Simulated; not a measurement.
# Mn2Nb in the C11b ordering: lattice stability ahead of a resistivity run

The plan: relax Mn2Nb in the C11b ordering, check its phonons, and, if the lattice is stable, compute its Eliashberg function and ρ(T).

Program: an electronic-structure code. Level of theory: DFT PBE, scalar-relativistic, plane waves, PAW. Results are calculated unless marked as measured.

This is a report of a sequence of runs, with most program output left out.

The structure was built from a prototype and need not be the compound's stable phase.

### Step 1. Starting point

The structure is tetragonal, space group I4/mmm (No. 139). The conventional cell has a = 3.045 Å, b = 3.045 Å, c = 9.136 Å, α = 90.00°, β = 90.00°, γ = 90.00°. Nb has 8 Mn at 2.64 Å nearest. Mn has 4 Nb at 2.64 Å and 4 Mn at 2.64 Å nearest. Farther neighbours are not listed.

### Step 2. Rough relaxation

The start is far from rest, so a relaxation with loose thresholds does the first part.

input.yaml

```yaml
crystal:
  lattice:
    - [3.04544, 0.0, 0.0]
    - [0.0, 3.04544, 0.0]
    - [1.52272, 1.52272, 4.56817]
  atoms:
    - { symbol: Nb, position: [0.0, 0.0, 0.0], spin: -0.3 }
    - { symbol: Mn, position: [0.66666667, 0.66666667, 0.66666667], spin: 1.1 }
    - { symbol: Mn, position: [0.33333333, 0.33333333, 0.33333333], spin: 1.1 }
kpoints:
  mp_grid: { grid: [8, 8, 8] }
hamiltonian:
  xc: pbe
scf:
  occupations: { method: gaussian, width: 0.1 }
output:
  forces: true
  stress: true
  eigenvalues: true
  populations: true
magnetization:
  spin_polarized: true
relax:
  adjacent_minimum: "off"
  f_tol: 0.05
  max_steps: 80
  cell: { stress_tol: 0.5 }
```

On the command line:

```bash
$ dft run input.yaml --threads 4 --pin off --max-ram 8192MiB --backend cpu --events-out ev --progress --plain --runs-dir out
```

The job ended after 14 s (4 threads of Arm Neoverse V2, shared host; peak memory 0.44 GiB).

The steps of the relaxation:

| step | energy less that of the first step (eV) | largest force component (eV/Å) | pressure (GPa) | volume (Å³) |
| --- | --- | --- | --- | --- |
| 1 | 0.0000 | 0.3641 | -9.00 | 42.37 |
| 2 | -0.0657 | 0.1532 | 4.05 | 39.52 |
| 3 | -0.0838 | 0.1522 | 0.10 | 40.26 |
| 4 | -0.0857 | 0.0738 | -0.10 | 40.28 |
| 5 | -0.0865 | 0.0118 | -0.09 | 40.26 |
| 6* | -0.0860 | 0.0120 | -0.09 | 40.26 |

Relaxation steps marked * repeat the geometry before them on a plane-wave basis chosen anew for their cell, so energy and pressure can jump there.

Forces are held to the 16 operations that the run works with; a distortion that breaks them can't arise in this run.

| conventional cell, symmetrised | before | after | change |
| --- | --- | --- | --- |
| a (Å) | 3.045 | 3.006 | -1.3 % |
| b (Å) | 3.045 | 3.006 | -1.3 % |
| c (Å) | 9.136 | 8.909 | -2.5 % |
| volume (Å³/atom) | 14.12 | 13.42 | -5.0 % |

The atoms that moved most (Å, as changes of fractional coordinates times the final cell):

| atom | dx | dy | dz | length |
| --- | --- | --- | --- | --- |
| Mn2 | 0.000 | 0.000 | -0.045 | 0.045 |
| Mn3 | 0.000 | 0.000 | 0.045 | 0.045 |

Final coordinates:

```cif
data_structure
_symmetry_space_group_name_H-M 'P 1'
_symmetry_Int_Tables_number 1
_cell_length_a 3.0064
_cell_length_b 3.0064
_cell_length_c 4.9360
_cell_angle_alpha 72.269
_cell_angle_beta 72.269
_cell_angle_gamma 90.000
_cell_volume 40.26
loop_
_atom_site_label
_atom_site_type_symbol
_atom_site_fract_x
_atom_site_fract_y
_atom_site_fract_z
_atom_site_occupancy
Nb1 Nb 0.00000 0.00000 0.00000 1
Mn2 Mn 0.67175 0.67175 0.65650 1
Mn3 Mn 0.32825 0.32825 0.34350 1
```

This step gave:

```yaml
magnetization: 1.404 μB
absolute_magnetization: 2.075 μB
site_moments: -0.2018, 0.8604, 0.8604 μB
pressure: -0.08630 GPa
volume_per_atom: 13.42 Å³
metallic_on_mesh: yes
gap_on_the_k_mesh: 0 eV
```

The largest force is now 0.012 eV/Å and the largest stress component 0.20 GPa.

### Step 3. Relaxation

Lattice constant and positions set the bands and the force constants, so the cell is relaxed first.

input.yaml

```yaml
crystal:
  lattice:
    - [3.0064278283, 0.0, 0.0]
    - [0.0, 3.0064278283, 0.0]
    - [1.5032139142, 1.5032139142, 4.454709974]
  atoms:
    - { symbol: Nb, position: [0.0, 0.0, 0.0], spin: -0.22 }
    - { symbol: Mn, position: [0.6717480217, 0.6717480217, 0.6565039566], spin: 0.95 }
    - { symbol: Mn, position: [0.3282519783, 0.3282519783, 0.3434960434], spin: 0.95 }
kpoints:
  mp_grid: { grid: [10, 10, 10] }
hamiltonian:
  xc: pbe
scf:
  occupations: { method: gaussian, width: 0.1 }
output:
  forces: true
  stress: true
  eigenvalues: true
  populations: true
  write_density: true
  write_potential: true
  elf: true
  volumetric_format: npy
magnetization:
  spin_polarized: true
relax:
  adjacent_minimum: "off"
  f_tol: 0.005
  max_steps: 80
  cell: { stress_tol: 0.05 }
```

Elapsed: 19 s, on 4 threads; peak memory 0.5 GiB; 70 s of CPU time.

Step by step:

| step | energy less that of the first step (eV) | largest force component (eV/Å) | pressure (GPa) | volume (Å³) |
| --- | --- | --- | --- | --- |
| 1 | 0.0000 | 0.0386 | 0.26 | 40.26 |
| 2 | -0.0001 | 0.0227 | -0.13 | 40.34 |
| 3 | -0.0003 | 0.0044 | -0.03 | 40.31 |
| 4 | -0.0004 | 0.0019 | -0.01 | 40.31 |
| 5 | -0.0004 | 0.0019 | -0.01 | 40.31 |

The log counts 1 steps on a newly chosen plane-wave basis, not all of them marked here; energy and pressure can jump at such steps.

| conventional cell, symmetrised | before | after | change |
| --- | --- | --- | --- |
| a (Å) | 3.006 | 3.003 | -0.1 % |
| b (Å) | 3.006 | 3.003 | -0.1 % |
| c (Å) | 8.909 | 8.939 | +0.3 % |
| volume (Å³/atom) | 13.42 | 13.44 | +0.1 % |

The atoms that moved most (Å, as changes of fractional coordinates times the final cell):

| atom | dx | dy | dz | length |
| --- | --- | --- | --- | --- |
| Mn3 | 0.000 | 0.000 | 0.010 | 0.010 |
| Mn2 | 0.000 | 0.000 | -0.010 | 0.010 |

Final coordinates:

```cif
data_structure
_symmetry_space_group_name_H-M 'P 1'
_symmetry_Int_Tables_number 1
_cell_length_a 3.0029
_cell_length_b 3.0029
_cell_length_c 4.9484
_cell_angle_alpha 72.337
_cell_angle_beta 72.337
_cell_angle_gamma 90.000
_cell_volume 40.31
loop_
_atom_site_label
_atom_site_type_symbol
_atom_site_fract_x
_atom_site_fract_y
_atom_site_fract_z
_atom_site_occupancy
Nb1 Nb 0.00000 0.00000 0.00000 1
Mn2 Mn 0.67287 0.67287 0.65426 1
Mn3 Mn 0.32713 0.32713 0.34574 1
```

This step gave:

- magnetization: 1.620 μB
- absolute magnetization: 2.296 μB
- site moments: -0.2100, 0.9650, 0.9650 μB
- pressure: -0.01443 GPa
- volume per atom: 13.44 Å³

Spin density in the ac plane of the conventional cell at fractional y = 0.000, with atoms of Nb and Mn within 0.2 Å of it.

Ten even steps from '_' (-0.1 e/Å³) to '@' (1.9 e/Å³), each cell a mean:
```
____________________________
____________________________
____________________________
____________________________
____________________________
..__________________________
==--..__________________..--
@@##--..______________..==##
++==::________________..::==
....______________________..
____________________________
____________________________
____________________________
____________________________
::::..__________________..::
%%**--..______________..--**
%%++::..______________..--**
::..____________________....
____________________________
____________________________
____________________________
____________________________
____________________________
____________________________
```
Columns run along a (3.0 Å), rows up along c (8.9 Å), edges of the conventional cell, whose origin can differ from the input's. Atoms in or near the plane, at fractional coordinates: Nb at (0.00, 0.00), Mn at (0.00, 0.33), Mn at (0.00, 0.67).

Valence density in the ac plane of the conventional cell at fractional y = 0.000, with atoms of Nb and Mn within 0.2 Å of it. It is the smooth field of the valence electrons, not physical close to the nuclei.

Ten steps, logarithmic in the rise over the least value, from '_' (0 e/Å³) to '@' (25 e/Å³), each cell a mean:
```
******==::..______..--++****
++++==::..__________..--==++
::....________________......
____________________________
____________________________
----::..______________..::--
%%##++--..__________..==**##
@@@@##==..__________::++%%@@
%%%%**==..__________::==##%%
====--..____________..::--==
..__________________________
____________________________
____________________________
::::....______________....::
##**++::..__________..--++**
@@@@##==..__________::++##@@
@@%%##==..__________::++##@@
**++==::____________..::==++
......__________________....
____________________________
____________________________
----::..____________....::--
**++++--::________..::==++**
******++--..______..--++****
```
Columns run along a (3.0 Å), rows up along c (8.9 Å), edges of the conventional cell, whose origin can differ from the input's. Atoms in or near the plane, at fractional coordinates: Nb at (0.00, 0.00), Mn at (0.00, 0.33), Mn at (0.00, 0.67).

ELF in the ac plane of the conventional cell at fractional y = 0.000, with atoms of Nb and Mn within 0.2 Å of it. It is the smooth field of the valence electrons, not physical close to the nuclei.

Values, 24 rows by 14 columns, each cell a mean:
```
0.51 0.62 0.73 0.64 0.35 0.20 0.23 0.28 0.22 0.21 0.42 0.68 0.71 0.59
0.66 0.65 0.57 0.38 0.24 0.26 0.36 0.41 0.34 0.25 0.28 0.44 0.58 0.65
0.27 0.25 0.23 0.23 0.29 0.39 0.46 0.49 0.44 0.36 0.28 0.24 0.25 0.27
0.24 0.26 0.31 0.37 0.42 0.44 0.44 0.44 0.44 0.44 0.41 0.36 0.30 0.26
0.22 0.24 0.30 0.36 0.41 0.42 0.41 0.40 0.41 0.42 0.40 0.35 0.29 0.24
0.24 0.23 0.21 0.21 0.26 0.33 0.38 0.40 0.37 0.31 0.24 0.20 0.21 0.23
0.66 0.61 0.47 0.26 0.16 0.22 0.33 0.39 0.31 0.20 0.16 0.31 0.50 0.62
0.87 0.81 0.64 0.34 0.15 0.18 0.32 0.40 0.29 0.15 0.17 0.41 0.67 0.83
0.74 0.68 0.52 0.30 0.18 0.25 0.40 0.46 0.37 0.23 0.20 0.36 0.57 0.71
0.32 0.30 0.26 0.23 0.29 0.38 0.45 0.47 0.44 0.36 0.27 0.25 0.28 0.31
0.18 0.21 0.26 0.34 0.39 0.40 0.38 0.36 0.38 0.40 0.38 0.32 0.25 0.20
0.41 0.43 0.45 0.45 0.41 0.34 0.28 0.26 0.29 0.35 0.42 0.46 0.45 0.42
0.31 0.33 0.38 0.42 0.40 0.35 0.31 0.29 0.31 0.37 0.41 0.41 0.37 0.33
0.17 0.19 0.22 0.28 0.35 0.40 0.42 0.43 0.43 0.41 0.34 0.26 0.21 0.18
0.53 0.49 0.39 0.26 0.24 0.32 0.44 0.48 0.42 0.30 0.22 0.27 0.40 0.49
0.84 0.78 0.61 0.33 0.16 0.20 0.35 0.43 0.32 0.18 0.18 0.39 0.65 0.80
0.82 0.76 0.59 0.32 0.15 0.18 0.31 0.39 0.29 0.16 0.17 0.39 0.63 0.78
0.46 0.42 0.33 0.21 0.18 0.26 0.36 0.39 0.34 0.24 0.18 0.24 0.35 0.44
0.17 0.18 0.21 0.26 0.33 0.37 0.39 0.39 0.39 0.37 0.31 0.25 0.20 0.18
0.27 0.30 0.35 0.41 0.44 0.44 0.42 0.42 0.43 0.44 0.43 0.39 0.34 0.29
0.20 0.21 0.24 0.30 0.37 0.43 0.46 0.47 0.46 0.42 0.36 0.28 0.23 0.20
0.45 0.42 0.35 0.27 0.25 0.33 0.42 0.47 0.41 0.31 0.23 0.27 0.36 0.43
0.69 0.71 0.69 0.52 0.29 0.23 0.30 0.35 0.28 0.21 0.34 0.58 0.70 0.71
0.27 0.48 0.69 0.66 0.39 0.19 0.20 0.24 0.19 0.22 0.46 0.70 0.67 0.42
```
Columns run along a (3.0 Å), rows up along c (8.9 Å), edges of the conventional cell, whose origin can differ from the input's. Atoms in or near the plane, at fractional coordinates: Nb at (0.00, 0.00), Mn at (0.00, 0.33), Mn at (0.00, 0.67).

The largest force is now 0.0019 eV/Å and the largest stress component 0.021 GPa.

### Step 4. Relaxing tightly for phonons

Residual forces and stress shift phonon frequencies, so the cell is relaxed again, with tight thresholds and the mesh and smearing of this input.

input.yaml

```yaml
crystal:
  lattice:
    - [3.0029257994, 0.0, 0.0]
    - [0.0, 3.0029257994, 0.0]
    - [1.5014628997, 1.5014628997, 4.469697079]
  atoms:
    - { symbol: Nb, position: [0.0, 0.0, 0.0], spin: -0.23 }
    - { symbol: Mn, position: [0.6728691479, 0.6728691479, 0.6542617042], spin: 1.06 }
    - { symbol: Mn, position: [0.3271308521, 0.3271308521, 0.3457382958], spin: 1.06 }
kpoints:
  mp_grid: { grid: [10, 10, 10] }
hamiltonian:
  xc: pbe
scf:
  occupations: { method: gaussian, width: 0.15 }
output:
  forces: true
  stress: true
  eigenvalues: true
  populations: true
magnetization:
  spin_polarized: true
relax:
  adjacent_minimum: "off"
  f_tol: 0.001
  max_steps: 60
  cell: { stress_tol: 0.01 }
```

Wall time 24 s (4 threads); peak memory 0.51 GiB; 90 s of CPU time.

Step by step:

| step | energy less that of the first step (eV) | largest force component (eV/Å) | pressure (GPa) | volume (Å³) |
| --- | --- | --- | --- | --- |
| 1 | 0.0000 | 0.0064 | -0.10 | 40.31 |
| 2 | -0.0001 | 0.0156 | 0.03 | 40.28 |
| 3 | -0.0001 | 0.0128 | 0.02 | 40.28 |
| 4 | -0.0001 | 0.0027 | 0.05 | 40.28 |
| 5 | -0.0001 | 0.0006 | -0.06 | 40.30 |
| 6 | -0.0001 | 0.0000 | 0.00 | 40.29 |
| 7 | -0.0001 | 0.0000 | 0.00 | 40.29 |

The log counts 1 steps on a newly chosen plane-wave basis, not all of them marked here; energy and pressure can jump at such steps.

| conventional cell, symmetrised | before | after | change |
| --- | --- | --- | --- |
| a (Å) | 3.003 | 3.006 | +0.1 % |
| b (Å) | 3.003 | 3.006 | +0.1 % |
| c (Å) | 8.939 | 8.916 | -0.3 % |
| volume (Å³/atom) | 13.44 | 13.43 | -0.0 % |

The relaxed structure:

```cif
data_structure
_symmetry_space_group_name_H-M 'P 1'
_symmetry_Int_Tables_number 1
_cell_length_a 3.0062
_cell_length_b 3.0062
_cell_length_c 4.9389
_cell_angle_alpha 72.282
_cell_angle_beta 72.282
_cell_angle_gamma 90.000
_cell_volume 40.29
loop_
_atom_site_label
_atom_site_type_symbol
_atom_site_fract_x
_atom_site_fract_y
_atom_site_fract_z
_atom_site_occupancy
Nb1 Nb 0.00000 0.00000 0.00000 1
Mn2 Mn 0.67244 0.67244 0.65512 1
Mn3 Mn 0.32756 0.32756 0.34488 1
```

This step gave:

```yaml
magnetization: 1.537 μB
absolute_magnetization: 2.202 μB
site_moments: -0.2052, 0.9222, 0.9222 μB
pressure: -2.72e-4 GPa
volume_per_atom: 13.43 Å³
```

The largest force is now 2.9e-5 eV/Å and the largest stress component 6.4e-4 GPa, small enough for phonons.

### Step 5. Phonons by linear response: q 2×2×2, k 6×6×6

Couplings are defined for a stable lattice alone, so phonons come first.

input.yaml

```yaml
crystal:
  lattice:
    - [3.0062122997, 0.0, 0.0]
    - [0.0, 3.0062122997, 0.0]
    - [1.5031061499, 1.5031061499, 4.4580456383]
  atoms:
    - { symbol: Nb, position: [0.0, 0.0, 0.0], spin: -0.23 }
    - { symbol: Mn, position: [0.6724403368, 0.6724403368, 0.6551193264], spin: 1.01 }
    - { symbol: Mn, position: [0.3275596632, 0.3275596632, 0.3448806736], spin: 1.01 }
kpoints:
  mp_grid: { grid: [6, 6, 6] }
hamiltonian:
  xc: pbe
scf:
  occupations: { method: gaussian, width: 0.15 }
output:
  eigenvalues: true
  populations: true
magnetization:
  spin_polarized: true
phonons:
  method: dfpt
  qmesh: [2, 2, 2]
  temperatures: { t_max: 1000, t_step: 50 }
  qpath:
    path:
      - [[0.0, 0.0, 0.0], [0.5, 0.5, 0.5], [0.5, 0.5, 0.75], [0.5, 0.0, 0.5], [0.0, 0.0, 0.0], [0.0, 0.0, 0.5], [0.44315919, 0.0, 0.72157959]]
      - [[0.55684081, 0.0, 0.27842041], [0.0, 0.0, 0.0]]
      - [[0.5, 0.5, 0.5], [0.55684081, 0.44315919, 0.5]]
      - [[0.44315919, 0.44315919, 0.94315919], [0.0, 0.0, 0.5]]
    npoints: 10
```

It took 1.7 min on 4 threads; peak memory 0.9 GiB; 6.4 min of CPU time.

This step gave:

- magnetization: 1.433 μB
- absolute magnetization: 2.108 μB
- site moments: -0.2004, 0.8753, 0.8753 μB
- share of imaginary modes in the plain interpolation between solved wavevectors: 0.0871
- highest frequency, solved or plainly interpolated: 464.0 cm⁻¹

Solved on the 2×2×2 mesh alone; all other wavevectors are interpolated. Phonon branches along the path, in cm⁻¹:

| point | branch 1 | branch 2 | branch 3 | branch 4 | branch 5 | branch 6 | branch 7 | branch 8 | branch 9 |
| --- | --- | --- | --- | --- | --- | --- | --- | --- | --- |
| Γ | 0 | 0 | 0 | 69 | 69 | 182 | 183 | 183 | 350 |
| halfway | -35 | 75 | 77 | 116 | 179 | 181 | 215 | 267 | 276 |
| X | 96 | 105 | 125 | 130 | 161 | 187 | 208 | 252 | 259 |
| halfway | 70 | 107 | 121 | 153 | 166 | 184 | 202 | 253 | 258 |
| P | 50 | 113 | 113 | 176 | 176 | 176 | 189 | 256 | 256 |
| halfway | -32 | 15 | 136 | 148 | 183 | 193 | 208 | 210 | 336 |
| N | -123 | 86 | 119 | 123 | 134 | 183 | 212 | 226 | 406 |
| halfway | -51 | 80 | 83 | 104 | 105 | 160 | 191 | 270 | 340 |
| Γ | 0 | 0 | 0 | 69 | 69 | 182 | 183 | 183 | 350 |
| halfway | 48 | 48 | 89 | 89 | 101 | 168 | 168 | 191 | 408 |
| M | 90 | 90 | 98 | 98 | 132 | 144 | 144 | 194 | 464 |
| halfway | -54 | 91 | 98 | 114 | 144 | 170 | 205 | 209 | 434 |
| S | -138 | 85 | 108 | 130 | 135 | 180 | 230 | 267 | 388 |
| jump to S0 | -138 | 85 | 108 | 130 | 135 | 180 | 230 | 267 | 388 |
| halfway | -38 | -30 | 85 | 106 | 130 | 158 | 215 | 288 | 302 |
| Γ | 0 | 0 | 0 | 69 | 69 | 182 | 183 | 183 | 350 |
| jump to X | 96 | 105 | 125 | 130 | 161 | 187 | 208 | 252 | 259 |
| halfway | 86 | 120 | 126 | 128 | 159 | 189 | 207 | 252 | 258 |
| R | 80 | 124 | 130 | 140 | 154 | 193 | 205 | 253 | 258 |
| jump to G | 80 | 124 | 130 | 140 | 154 | 193 | 205 | 253 | 258 |
| halfway | 58 | 73 | 92 | 154 | 167 | 174 | 206 | 223 | 392 |
| M | 90 | 90 | 98 | 98 | 132 | 144 | 144 | 194 | 464 |

Lowest modes at the softest wavevector of the mesh. The modes at q = (0.000, 0.500, 0.000) (shares of kinetic energy by element, %) (negative means imaginary):

| mode | frequency (cm⁻¹) | Nb % | Mn % |
| --- | --- | --- | --- |
| 1 | -123.0 | 0 | 100 |
| 2 | 85.7 | 58 | 42 |
| 3 | 119.1 | 0 | 100 |
| 4 | 123.0 | 64 | 36 |
| 5 | 133.6 | 36 | 64 |
| 6 | 182.7 | 0 | 100 |

Displacements in mode 1 (-123.0 cm⁻¹), the largest set to 1, in the home cell:
```
Nb1  0.00  0.00  0.00
Mn2  0.00 -1.00 -0.37
Mn3  0.00 -1.00 -0.37
```

Displacements in mode 3 (119.1 cm⁻¹), the largest set to 1, in the home cell:
```
Nb1 0.00 0.00 0.00
Mn2 1.00 0.00 0.00
Mn3 1.00 0.00 0.00
```

Among the solved wavevectors the lowest mode, translations apart, is -123 cm⁻¹, imaginary.

[end of part 1 of 2]

[Logs are printed without paths, hosts, clocks, repeated set-up lines and the standing remarks that a program may print on its own settings, such as how far it seeks lower states.]

[Hosts, paths, dates, database ids (printed as entryN), source tags and the programs' standing remarks are cut or masked in the printed files.]
